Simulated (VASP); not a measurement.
A run of VASP 6.6.1 is set up as follows.

The input INCAR:

```
PREC = Normal ; ENCUT = 520
EDIFF = 1E-4 ; ISMEAR = 0
SIGMA = 0.15 ; LREAL = False
LASPH = True ; NELM = 60
ALGO = Fast ; ISIF = 3
LWAVE = False ; LCHARG = False
ISPIN = 2 ; MAGMOM = 0 3 0 0
LORBIT = 11 ; LMAXMIX = 4
GGA = PE ; IBRION = 2
NSW = 24 ; EDIFFG = -0.08
```

File KPOINTS:

```
Automatic mesh
0
Gamma
  5 4 3
```

POSCAR

```
KFeO2
1.0
    3.3366917400      0.0000000000      0.0000000000
    0.0000000000      3.5128707700      0.0000000000
    0.0000000000      0.0000000000      5.9315065000
K Fe O
1 1 2
Direct
    0.0000000000      0.0000000000      0.0000000000
    0.5000000000      0.5000000000      0.5000000000
    0.0000000000      0.5000000000      0.7479710000
    0.0000000000      0.5000000000      0.2520290000
```

Potentials or basis: VASP PAW PBE potentials, release 64 (K_sv, Fe, O).

Run with:

```bash
$ cat potpaw_PBE.64/K_sv/POTCAR potpaw_PBE.64/Fe/POTCAR potpaw_PBE.64/O/POTCAR > POTCAR
$ mpirun -np 1 vasp_std > vasp.out
```

(1) Predict the space group after relaxing (to 0.05 Å).

(2) Predict the relaxed cell.

(3) What does it give for the site moments?

Answers

(1) Pmmm (No. 47).

(2) a = 2.793 Å, b = 3.934 Å, c = 5.959 Å, α = 90.00°, β = 90.00°, γ = 90.00°.

(3) K +0.00; Fe +2.67; O +0.12 μB.

Caveat: the k mesh is coarse (spacing up to 0.45 Å⁻¹), so the values aren't converged; a cell with one magnetic atom can't hold antiferromagnetic order, which such compounds often take.

Run time: the PBE cell relaxation behind this (4 atoms in its input) took 2.1 min on one MPI rank of AMD EPYC 7R13 (Zen 3). The host was shared with other jobs, which can slow a run.
